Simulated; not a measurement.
Level of theory: DFT PBE, scalar-relativistic, plane waves, PAW. Settings: cutoff 420 eV, Γ-centred meshes spaced at most about 0.3 Å⁻¹ (2π included), Gaussian smearing. No spin polarisation.

All energies are static (0 K, no zero-point motion).

Two forms of Ga2Te2O were relaxed alike.

A.

```cif
data_structure
_symmetry_space_group_name_H-M 'P-3m1'
_symmetry_Int_Tables_number 164
_cell_length_a 4.1705
_cell_length_b 4.1705
_cell_length_c 10.0916
_cell_angle_alpha 90.000
_cell_angle_beta 90.000
_cell_angle_gamma 120.000
_cell_volume 152.01
loop_
_atom_site_label
_atom_site_type_symbol
_atom_site_symmetry_multiplicity
_atom_site_Wyckoff_symbol
_atom_site_fract_x
_atom_site_fract_y
_atom_site_fract_z
_atom_site_occupancy
Ga1 Ga 2 c 0.00000 0.00000 0.17561 1
Te1 Te 2 d 0.66667 0.33333 0.70505 1
O1 O 1 a 0.00000 0.00000 0.00000 1
```

B.

```cif
data_structure
_symmetry_space_group_name_H-M 'P6_3/mmc'
_symmetry_Int_Tables_number 194
_cell_length_a 4.1671
_cell_length_b 4.1671
_cell_length_c 20.5639
_cell_angle_alpha 90.000
_cell_angle_beta 90.000
_cell_angle_gamma 120.000
_cell_volume 309.25
loop_
_atom_site_label
_atom_site_type_symbol
_atom_site_symmetry_multiplicity
_atom_site_Wyckoff_symbol
_atom_site_fract_x
_atom_site_fract_y
_atom_site_fract_z
_atom_site_occupancy
Ga1 Ga 4 f 0.66667 0.33333 0.83619 1
Te1 Te 4 f 0.33333 0.66667 0.60517 1
O1 O 2 c 0.66667 0.33333 0.75000 1
```

Problem. Which form is favoured at zero pressure, and by what margin per atom?

Solution. They are level within the accuracy (under 1 meV/atom apart). A has space group P-3m1 (No. 164), 30.4 Å³/atom and a gap of 1.37 eV on its mesh; B has space group P6_3/mmc (No. 194), 30.9 Å³/atom and a gap of 1.39 eV. In A, around Ga lie 1 O at 1.77 Å and 3 Te at 2.69 Å; around Te lie 3 Ga at 2.69 Å; around O lie 2 Ga at 1.77 Å. In B, around Ga lie 1 O at 1.77 Å and 3 Te at 2.69 Å; Te is surrounded by 3 Ga at 2.69 Å; around O lie 2 Ga at 1.77 Å. Both come from invented guesses.

Weakly bound directions are ill-defined at this level, which has no dispersion term (P-3m1, P6_3/mmc), and this can change margins and order among such cells. Spin–orbit coupling, which can matter for Te, is left out. Kohn–Sham gaps at this level usually fall short of measured ones. The missing spin–orbit coupling can work the other way here. Cells relaxed within their symmetry can be saddle points.
